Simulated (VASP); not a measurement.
## From VASP inputs to the unnamed code: CdTe (strained zincblende)

INCAR

```
LELF = .TRUE.
IBRION = -1
GGA = PE
ISMEAR = -1
NELM = 120
LASPH = .TRUE.
EDIFF = 1E-7
ENCUT = 520
NSW = 0
SIGMA = 0.02
PREC = Accurate
LCHARG = .TRUE.
ISIF = 2
LREAL = .FALSE.
NBANDS = 16
LWAVE = .FALSE.
```

KPOINTS

```
KPOINTS created by Atomic Simulation Environment
0
Gamma
6 6 6
0 0 0
```

KPOINTS_OPT

```
special points
7
Reciprocal
0.0000000000 0.0000000000 0.0000000000 1
-0.5000000000 -0.5000000000 0.0000000000 1
-0.3750000000 -0.3750000000 0.2500000000 1
-0.3750000000 0.0000000000 0.3750000000 1
0.0000000000 0.0000000000 0.5000000000 1
-0.5000000000 -0.2500000000 0.2500000000 1
-0.0208330000 0.0026040000 0.0182290000 1
```

POSCAR

```
Cd Te
 1.0000000000000000
    -0.1183603717000000    3.2599933980000002    3.2599933980000002
     3.2599933980000002   -0.1183603717000000    3.2599933980000002
     3.2599933980000002    3.2599933980000002   -0.1183603717000000
 Cd  Te
   1   1
Cartesian
 -0.0219872965531775 -0.0219872965531775 -0.0219872965531775
  1.6223939026281780  1.6223939026281777  1.6223939026281782
```

VASP ran with the recommended PBE PAW datasets (18 valence electrons in the cell).

Problem. Write an unnamed-code input for this cell and level of theory.

Solution. 

```yaml
crystal:
  lattice:
    - [-0.1183603717, 3.259993398, 3.259993398]
    - [3.259993398, -0.1183603717, 3.259993398]
    - [3.259993398, 3.259993398, -0.1183603717]
  atoms:
    - { symbol: Cd, position: [-0.0034346422, -0.0034346422, -0.0034346422] }
    - { symbol: Te, position: [0.2534346422, 0.2534346422, 0.2534346422] }
kpoints:
  mp_grid: { grid: [6, 6, 6] }
  band_path:
    path:
      - [0.0, 0.0, 0.0]
      - [-0.5, -0.5, 0.0]
      - [-0.375, -0.375, 0.25]
      - [-0.375, 0.0, 0.375]
      - [0.0, 0.0, 0.5]
      - [-0.5, -0.25, 0.25]
      - [-0.020833, 0.002604, 0.018229]
    npoints: 1
hamiltonian:
  xc: pbe
scf:
  occupations: { method: fermi_dirac, width: 0.02 }
  n_extra_bands: 4
output:
  forces: true
  stress: true
  eigenvalues: true
```

Other inputs would serve too.

|  | VASP | unnamed code |
| --- | --- | --- |
| gap between bands v and c | 0.45 eV | 0.45 eV |
| least direct gap | 0.46 eV | 0.46 eV |
| pressure | -0.2 GPa | -0.3 GPa |

Each program uses its own PAW datasets. VASP's cell holds 18 valence electrons and the unnamed code's 36. The unnamed code's stress includes a Pulay correction; VASP's doesn't.

Run time: the PBE single point behind this (2 atoms in its input) took 49 s of wall time on one MPI rank of Intel Xeon Platinum 8488C. Launch command: `mpirun -np 1 vasp_std`. The host was shared, so the time is rough.
